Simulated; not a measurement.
This is a relaxation of cell and atoms with a plane-wave code on MoS2 placed in the structure of MgH2 (space group No. 136); the level of theory is PBEsol. It starts from a supercell of the PBEsol minimum, slightly strained and with each coordinate displaced at random by about 0.03 Å.

```yaml
crystal:
  lattice:
    - [5.8768488525, -0.054645318, -0.0028711503]
    - [-0.054645318, 5.8293683911, -0.0087065603]
    - [-0.0031222781, -0.0094680875, 6.344385801]
  atoms:
    - { symbol: Mo, position: [0.4895316257, 0.5052284829, 0.2473286312] }
    - { symbol: Mo, position: [0.0015139977, 0.0064857973, 0.0059211859] }
    - { symbol: S, position: [0.7132482634, 0.717426545, 0.0044218342] }
    - { symbol: S, position: [0.7841698804, 0.2119949531, 0.2453317612] }
    - { symbol: S, position: [0.2861869802, 0.2837729789, 0.0059553766] }
    - { symbol: S, position: [0.2141631605, 0.7748310324, 0.2438093999] }
    - { symbol: Mo, position: [0.48692492, 0.5002601282, 0.7529990324] }
    - { symbol: Mo, position: [0.0054713423, -0.0024210129, 0.5037169277] }
    - { symbol: S, position: [0.7060083212, 0.7257392669, 0.5045260674] }
    - { symbol: S, position: [0.7824538664, 0.2064772577, 0.7508006176] }
    - { symbol: S, position: [0.2829122732, 0.2833933873, 0.5052320123] }
    - { symbol: S, position: [0.221352524, 0.7866204413, 0.7503291882] }
kpoints:
  mp_grid: { grid: [4, 4, 4] }
hamiltonian:
  xc: pbesol
scf:
  occupations: { method: fermi_dirac, width: 0.05 }
relax:
  f_tol: 0.01
  cell: {}
  max_steps: 120
output:
  write_density: true
  write_potential: true
  elf: true
  volumetric_format: npy
```

Of the 22 recorded frames of the trajectory, 13 are shown, each with positions in Å and forces in eV/Å. The last, and any step after a large change of cell, is solved on a basis re-selected at its cell; pressure is positive in compression.

Step 1: energy 0.0 meV/atom from step 1, largest force component 0.933 eV/Å, pressure -1.29 GPa
```xyz
12
Lattice="5.8768 -0.0546 -0.0029 -0.0546 5.8294 -0.0087 -0.0031 -0.0095 6.3444" Properties=species:S:1:pos:R:3:forces:R:3 pbc="T T T"
Mo    2.8485    2.9161    1.5633    0.8624    0.1001    0.2591
Mo    0.0085    0.0377    0.0375   -0.3820   -0.3999   -0.2696
S     4.1524    4.1431    0.0198   -0.0846   -0.4050   -0.1493
S     4.5961    1.1906    1.5524    0.1197    0.1373    0.5071
S     1.6664    1.6385    0.0345   -0.1019   -0.1972   -0.2862
S     1.2155    4.5028    1.5395   -0.5365    0.5607    0.3894
Mo    2.8319    2.8825    4.7716    0.9333    0.3518    0.3479
Mo    0.0307   -0.0192    3.1958   -0.5748    0.0377   -0.4166
S     4.1079    4.1872    3.1926   -0.1117   -0.6576   -0.1064
S     4.5847    1.1538    4.7593    0.1074    0.2447   -0.0209
S     1.6456    1.6318    3.2021    0.1870    0.0874   -0.2509
S     1.2555    4.5663    4.7529   -0.4185    0.1401   -0.0036
```

Step 2: energy -13.9 meV/atom from step 1, largest force component 0.331 eV/Å, pressure +0.45 GPa
```xyz
12
Lattice="5.8196 -0.0017 0.0025 -0.0018 5.8061 0.0083 0.0028 0.0091 6.3514" Properties=species:S:1:pos:R:3:forces:R:3 pbc="T T T"
Mo    2.8582    2.9404    1.5651    0.2221   -0.1633    0.0798
Mo   -0.0298    0.0317    0.0360   -0.0387   -0.1785   -0.1759
S     4.1879    4.0989    0.0154   -0.1570    0.3190   -0.0718
S     4.5864    1.2804    1.6020   -0.1377   -0.1709    0.0338
S     1.6586    1.6306    0.0197    0.0759   -0.0065   -0.0244
S     1.2048    4.5347    1.6081    0.1068    0.1296   -0.0773
Mo    2.8567    2.9275    4.7951    0.2667    0.0475    0.3305
Mo   -0.0098    0.0153    3.1929   -0.2206    0.0493   -0.2609
S     4.1709    4.1119    3.1845   -0.2509    0.1535    0.0268
S     4.5901    1.2797    4.7740   -0.1089   -0.1911    0.0707
S     1.6623    1.6563    3.2039    0.1091   -0.0321   -0.1756
S     1.2136    4.5550    4.7678    0.1333    0.0436    0.2444
```

Step 3: energy -17.7 meV/atom from step 1, largest force component 0.327 eV/Å, pressure +0.05 GPa
```xyz
12
Lattice="5.8298 0.0013 0.0007 0.0012 5.8162 0.0003 0.0008 0.0004 6.3451" Properties=species:S:1:pos:R:3:forces:R:3 pbc="T T T"
Mo    2.8772    2.9427    1.5596    0.1200   -0.1674   -0.1605
Mo   -0.0291    0.0257    0.0286    0.0649   -0.1589   -0.0707
S     4.1767    4.1430    0.0113   -0.0597    0.0880   -0.0297
S     4.5755    1.2561    1.5946   -0.0555    0.0491    0.0646
S     1.6732    1.6244    0.0162   -0.0196    0.0737   -0.0308
S     1.2281    4.5545    1.5891   -0.0242    0.0348    0.0318
Mo    2.8734    2.9285    4.8015    0.1504   -0.0242    0.3272
Mo   -0.0151    0.0079    3.1801   -0.0528    0.0124   -0.1357
S     4.1500    4.1409    3.1835   -0.0164    0.0552   -0.0097
S     4.5798    1.2506    4.7690   -0.0411    0.0368    0.0117
S     1.6830    1.6474    3.1876   -0.0408    0.0079   -0.0652
S     1.2338    4.5667    4.7666   -0.0252   -0.0074    0.0670
```

Step 4: energy -19.2 meV/atom from step 1, largest force component 0.398 eV/Å, pressure -0.02 GPa
```xyz
12
Lattice="5.8312 0.0002 -0.0005 0.0000 5.8159 -0.0013 -0.0006 -0.0014 6.3472" Properties=species:S:1:pos:R:3:forces:R:3 pbc="T T T"
Mo    2.8860    2.9341    1.5470    0.0444   -0.1463   -0.3977
Mo   -0.0267    0.0173    0.0247    0.1104   -0.1058    0.0132
S     4.1690    4.1600    0.0099   -0.0358    0.0182   -0.0004
S     4.5712    1.2490    1.5936   -0.0201    0.0911    0.0345
S     1.6707    1.6231    0.0120   -0.0297    0.0783   -0.0046
S     1.2332    4.5551    1.5875   -0.0784    0.0416    0.0450
Mo    2.8825    2.9273    4.8242    0.0570   -0.0827    0.3660
Mo   -0.0200    0.0073    3.1722    0.0509   -0.0259   -0.0254
S     4.1393    4.1435    3.1829    0.0171    0.0128    0.0039
S     4.5775    1.2446    4.7724   -0.0131    0.0736   -0.0211
S     1.6869    1.6493    3.1816   -0.0336    0.0293    0.0082
S     1.2318    4.5622    4.7741   -0.0691    0.0158   -0.0217
```

**Question.** How does the relaxation go on, and where does it end?

**Answer.** The middle of the trajectory is left out here.
Step 5 (rejected): energy -3.8 meV/atom from step 1, largest force component 1.803 eV/Å, pressure +0.83 GPa
```xyz
12
Lattice="5.8388 -0.0011 -0.0071 -0.0014 5.8080 -0.0099 -0.0077 -0.0108 6.3720" Properties=species:S:1:pos:R:3:forces:R:3 pbc="T T T"
Mo    2.9428    2.8711    1.4204   -0.4184    0.1957    0.5407
Mo   -0.0048   -0.0403    0.0036    0.3616    0.4467    0.7165
S     4.1269    4.2717    0.0018    0.1068   -0.5065    0.3883
S     4.5553    1.2214    1.5881    0.2448    0.1969   -0.1137
S     1.6420    1.6152   -0.0147    0.1012    0.0117    0.2127
S     1.2592    4.5568    1.5830   -0.4160    0.1422    0.1227
Mo    2.9448    2.9141    5.0203   -0.5688   -0.3764   -1.8034
Mo   -0.0462    0.0052    3.1301    0.5237   -0.2389    0.3843
S     4.0711    4.1431    3.1854    0.0186   -0.3469    0.1194
S     4.5761    1.2233    4.8104    0.1880    0.1815   -0.2804
S     1.7205    1.6757    3.1560    0.0751    0.2090    0.3183
S     1.2126    4.5273    4.8348   -0.2166    0.0850   -0.6054
```

Step 6: energy -21.5 meV/atom from step 1, largest force component 0.457 eV/Å, pressure -0.35 GPa
```xyz
12
Lattice="5.8347 -0.0021 -0.0001 -0.0022 5.8138 -0.0008 -0.0001 -0.0008 6.3673" Properties=species:S:1:pos:R:3:forces:R:3 pbc="T T T"
Mo    2.8965    2.9175    1.5249   -0.0116   -0.0669   -0.4572
Mo   -0.0176    0.0048    0.0243    0.0826   -0.0169    0.0930
S     4.1597    4.1772    0.0138   -0.0201   -0.0309    0.0050
S     4.5743    1.2483    1.5998    0.0240    0.0742   -0.0336
S     1.6653    1.6249    0.0092   -0.0428    0.0267    0.0264
S     1.2315    4.5554    1.5968   -0.0750    0.0166    0.0072
Mo    2.8966    2.9218    4.8757   -0.0153   -0.1004    0.2392
Mo   -0.0234    0.0078    3.1694    0.1231   -0.0654    0.0768
S     4.1253    4.1385    3.1928    0.0098   -0.0139    0.0224
S     4.5856    1.2441    4.7909    0.0093    0.0665   -0.0112
S     1.6924    1.6591    3.1850    0.0122    0.0506    0.0921
S     1.2237    4.5543    4.7955   -0.0960    0.0598   -0.0602
```

Step 16 (rejected): energy -65.6 meV/atom from step 1, largest force component 1.595 eV/Å, pressure +9.75 GPa
```xyz
12
Lattice="5.7892 0.0086 -0.0010 0.0029 5.1853 0.0040 -0.0010 0.0052 6.2373" Properties=species:S:1:pos:R:3:forces:R:3 pbc="T T T"
Mo    2.9102    2.5536    1.3351   -0.4806    1.1862    1.5947
Mo    0.0231   -0.0160    0.1636   -1.1506    0.1105   -0.0205
S     3.6871    4.2832    0.0564   -0.5324   -0.1366   -0.4641
S     4.9798    1.6913    1.5307    0.8563   -0.5283    0.2594
S     2.0264    0.9503    0.0608    1.1899   -0.4909   -0.6098
S     0.7792    3.5181    1.5446   -0.0081   -0.2160    0.3454
Mo    2.8963    2.5753    4.9099   -0.2200    0.5644   -1.0039
Mo    0.0000   -0.0025    2.9571   -0.3084    0.0310    0.1896
S     3.7308    4.1294    3.1110   -0.7594   -0.3618    0.1756
S     4.8879    1.5527    4.7108    1.5389   -0.6511   -0.2767
S     2.0188    1.0869    3.1053    1.0288    0.1838    0.1932
S     0.8656    3.6699    4.7244   -1.1544    0.3089   -0.3828
```

Step 17: energy -119.1 meV/atom from step 1, largest force component 0.345 eV/Å, pressure -0.64 GPa
```xyz
12
Lattice="5.9474 0.0048 -0.0001 -0.0019 5.2236 0.0015 -0.0001 0.0027 6.3535" Properties=species:S:1:pos:R:3:forces:R:3 pbc="T T T"
Mo    2.9601    2.6127    1.3859   -0.0244    0.0882    0.1481
Mo   -0.0105   -0.0051    0.2125   -0.0948    0.1187    0.1356
S     3.7556    4.2933    0.0225    0.1681    0.0779   -0.0783
S     5.1404    1.6882    1.5889   -0.1582   -0.0996    0.0407
S     2.1541    0.9437    0.0255   -0.1155   -0.1482   -0.1152
S     0.7722    3.5395    1.5907    0.2818   -0.0315    0.0620
Mo    2.9521    2.6209    4.9566    0.1313   -0.0537    0.0992
Mo   -0.0094   -0.0005    3.0191   -0.0534    0.0392   -0.3445
S     3.7886    4.0984    3.1735    0.0388    0.1775   -0.0278
S     5.1121    1.4846    4.7903   -0.1197    0.2321    0.0316
S     2.1353    1.1338    3.1694   -0.0554   -0.2088    0.0082
S     0.8211    3.7439    4.7925    0.0014   -0.1917    0.0404
```

Step 18: energy -122.6 meV/atom from step 1, largest force component 0.126 eV/Å, pressure -0.11 GPa
```xyz
12
Lattice="5.9462 0.0053 -0.0002 -0.0017 5.1938 -0.0009 -0.0003 0.0000 6.3009" Properties=species:S:1:pos:R:3:forces:R:3 pbc="T T T"
Mo    2.9577    2.6011    1.3866    0.0292   -0.0289    0.1261
Mo   -0.0134    0.0025    0.2093    0.0139   -0.0528   -0.1249
S     3.7649    4.2797    0.0070    0.0063   -0.0425    0.0106
S     5.1268    1.6858    1.5878   -0.0078   -0.0521    0.0046
S     2.1548    0.9190    0.0097   -0.0157    0.0444   -0.0133
S     0.7917    3.5132    1.5862   -0.0225    0.0831    0.0091
Mo    2.9604    2.5982    4.9071   -0.0241    0.0176    0.0506
Mo   -0.0145   -0.0007    2.9889    0.0234    0.0066   -0.0335
S     3.7596    4.1426    3.1442    0.0492    0.0217   -0.0470
S     5.1297    1.5489    4.7508   -0.0110   -0.0126    0.0522
S     2.1571    1.0537    3.1455   -0.0384    0.0001   -0.0484
S     0.7915    3.6503    4.7539   -0.0025    0.0154    0.0139
```

Step 19: energy -122.6 meV/atom from step 1, largest force component 0.132 eV/Å, pressure +0.09 GPa
```xyz
12
Lattice="5.9472 0.0032 0.0006 -0.0040 5.1745 -0.0004 0.0006 0.0006 6.3316" Properties=species:S:1:pos:R:3:forces:R:3 pbc="T T T"
Mo    2.9601    2.5856    1.4076   -0.0160    0.0511   -0.0541
Mo   -0.0135   -0.0049    0.1970    0.0066    0.0744    0.0571
S     3.7627    4.2579    0.0194    0.0093   -0.0010   -0.0460
S     5.1276    1.6700    1.5858   -0.0116    0.0108    0.0393
S     2.1495    0.9204    0.0140    0.0207   -0.0001    0.0054
S     0.7945    3.5067    1.5908   -0.0083   -0.0100   -0.0107
Mo    2.9568    2.5921    4.9472    0.0374   -0.0427   -0.1320
Mo   -0.0102    0.0025    2.9896   -0.0366   -0.0400    0.1146
S     3.7694    4.1242    3.1581   -0.0317   -0.0036    0.0493
S     5.1225    1.5347    4.7792    0.0111    0.0268   -0.0536
S     2.1522    1.0569    3.1603    0.0156   -0.0256    0.0155
S     0.7919    3.6440    4.7728    0.0036   -0.0401    0.0152
```

Step 20: energy -122.9 meV/atom from step 1, largest force component 0.031 eV/Å, pressure 0.00 GPa
```xyz
12
Lattice="5.9455 0.0039 0.0000 -0.0032 5.1830 -0.0003 0.0000 0.0007 6.3181" Properties=species:S:1:pos:R:3:forces:R:3 pbc="T T T"
Mo    2.9581    2.5934    1.3993    0.0002   -0.0006    0.0304
Mo   -0.0130    0.0002    0.2016    0.0001   -0.0024   -0.0305
S     3.7653    4.2641    0.0098   -0.0021    0.0013   -0.0026
S     5.1234    1.6742    1.5907    0.0025   -0.0033    0.0052
S     2.1514    0.9221    0.0102   -0.0007    0.0037   -0.0049
S     0.7928    3.5135    1.5908    0.0004   -0.0016    0.0039
Mo    2.9582    2.5939    4.9245   -0.0023   -0.0013   -0.0169
Mo   -0.0131    0.0004    2.9944    0.0024    0.0000    0.0180
S     3.7633    4.1346    3.1512   -0.0014    0.0054    0.0000
S     5.1256    1.5450    4.7676    0.0012    0.0001   -0.0007
S     2.1538    1.0517    3.1513   -0.0042    0.0016    0.0013
S     0.7902    3.6432    4.7678    0.0038   -0.0028   -0.0031
```

Step 21: energy -122.9 meV/atom from step 1, largest force component 0.010 eV/Å, pressure -0.02 GPa
```xyz
12
Lattice="5.9455 0.0038 0.0000 -0.0033 5.1838 -0.0005 0.0000 0.0005 6.3149" Properties=species:S:1:pos:R:3:forces:R:3 pbc="T T T"
Mo    2.9583    2.5939    1.4019   -0.0006    0.0002    0.0099
Mo   -0.0128   -0.0002    0.1980   -0.0007    0.0013   -0.0096
S     3.7654    4.2641    0.0097   -0.0009   -0.0013   -0.0004
S     5.1233    1.6730    1.5900    0.0010    0.0007   -0.0001
S     2.1511    0.9235    0.0100    0.0009   -0.0004    0.0000
S     0.7930    3.5144    1.5898   -0.0008    0.0013    0.0003
Mo    2.9582    2.5941    4.9200   -0.0002    0.0002   -0.0065
Mo   -0.0129    0.0001    2.9949   -0.0005   -0.0008    0.0062
S     3.7629    4.1379    3.1501    0.0025    0.0002   -0.0026
S     5.1257    1.5465    4.7646   -0.0018    0.0030    0.0021
S     2.1532    1.0506    3.1504   -0.0010   -0.0033   -0.0028
S     0.7905    3.6413    4.7642    0.0021   -0.0012    0.0035
```

Step 22: energy -122.8 meV/atom from step 1, largest force component 0.010 eV/Å, pressure -0.01 GPa
```xyz
12
Lattice="5.9455 0.0038 0.0000 -0.0033 5.1838 -0.0005 0.0000 0.0005 6.3149" Properties=species:S:1:pos:R:3:forces:R:3 pbc="T T T"
Mo    2.9583    2.5939    1.4019   -0.0006    0.0002    0.0100
Mo   -0.0128   -0.0002    0.1980   -0.0007    0.0013   -0.0096
S     3.7654    4.2641    0.0097   -0.0009   -0.0012   -0.0004
S     5.1233    1.6730    1.5900    0.0010    0.0007   -0.0001
S     2.1511    0.9235    0.0100    0.0009   -0.0004    0.0000
S     0.7930    3.5144    1.5898   -0.0009    0.0012    0.0004
Mo    2.9582    2.5941    4.9200   -0.0002    0.0002   -0.0065
Mo   -0.0129    0.0001    2.9949   -0.0005   -0.0008    0.0062
S     3.7629    4.1379    3.1501    0.0025    0.0002   -0.0026
S     5.1257    1.5465    4.7646   -0.0018    0.0031    0.0021
S     2.1532    1.0506    3.1504   -0.0010   -0.0033   -0.0027
S     0.7905    3.6413    4.7642    0.0021   -0.0012    0.0035
```

The walk took 21 steps and changed the volume by -10.4 %. The last SCF, on a fresh basis, lies 123 meV an atom below the first. Final cell: it is orthorhombic, P2_12_12 (No. 18); a = 5.184 Å, b = 5.946 Å, c = 6.315 Å in the conventional setting, 16.22 Å³ an atom. Mo is surrounded by 6 S at 2.32–2.47 Å and 1 Mo at 2.80 Å; S is surrounded by 3 Mo at 2.32–2.36 Å and 1 S at 2.45 Å; Mo is surrounded by 6 S at 2.33–2.48 Å and 1 Mo at 2.80 Å; S is surrounded by 3 Mo at 2.41–2.48 Å.

It took 5.7 min on 1 × NVIDIA H100 80GB HBM3 with 2 threads of AMD EPYC 7R13 Processor (Zen 3) (shared host), load about 1.6 per core; peak host memory 1.1 GiB.

No spin polarisation and no zero-point or thermal motion; the cell was built from a prototype and may be hypothetical.

Where bands overlap the cell is a metal at that level, and these k meshes limit energies, forces and stress. Overlaps of a few tenths of an eV in semilocal functionals can be an artefact that a hybrid or GW lifts.
